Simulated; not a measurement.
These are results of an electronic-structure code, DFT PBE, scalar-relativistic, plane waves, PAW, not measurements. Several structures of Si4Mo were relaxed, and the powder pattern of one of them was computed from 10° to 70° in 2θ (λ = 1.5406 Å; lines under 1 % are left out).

Cu Kα1 powder pattern (kinematic, no thermal factors).
2θ (°) (relative intensity): 21.50 (100), 23.53 (14), 25.41 (37), 27.37 (2), 37.69 (48), 38.80 (42), 41.37 (66), 43.81 (35), 44.78 (27), 45.05 (8), 46.14 (49), 53.30 (4), 55.22 (14), 56.48 (1), 59.93 (27), 60.93 (6), 61.60 (1), 62.48 (3), 62.71 (4), 62.91 (9), 67.31 (6), 67.86 (4), 68.06 (8), 69.51 (8)

Question: Which structure gives it?
A.

Space group I4/mmm (No. 139). a = 3.331 Å, b = 3.331 Å, c = 12.654 Å, α = 90.00°, β = 90.00°, γ = 90.00°
```tsv
atom	site	symmetry	x	y	z
Si	4e	4mm	0.0000	0.0000	0.4017
Si	4e	4mm	0.5000	0.5000	0.2901
Mo	2a	4/mmm	0.0000	0.0000	0.0000
```

B.

Space group Fmmm (No. 69). a = 4.752 Å, b = 7.964 Å, c = 8.583 Å, α = 90.00°, β = 90.00°, γ = 90.00°
```json
{"atom": "Si", "site": "8d", "symmetry": ".2/m.", "x": "0.2500", "y": "0.0000", "z": "0.2500"}
{"atom": "Si", "site": "8h", "symmetry": "m2m", "x": "0.5000", "y": "0.6696", "z": "0.0000"}
{"atom": "Mo", "site": "4b", "symmetry": "mmm", "x": "0.5000", "y": "0.0000", "z": "0.0000"}
```

C.

Space group Immm (No. 71). a = 4.639 Å, b = 5.341 Å, c = 6.511 Å, α = 90.00°, β = 90.00°, γ = 90.00°
```csv
atom,site,symmetry,x,y,z
Si,8l,m..,0.0000,0.7248,0.3230
Mo,2a,mmm,0.0000,0.0000,0.0000
```

Answer: C. Its strongest line, at 2θ = 21.50°, has d = λ/(2 sin θ) = 4.129 Å and is the (0 1 1) reflection of the conventional Immm cell with a = 4.639 Å, b = 5.341 Å, c = 6.511 Å. The others have their strongest lines at 44.9° (A); 40.3° (B).

The cells needn't be stable.
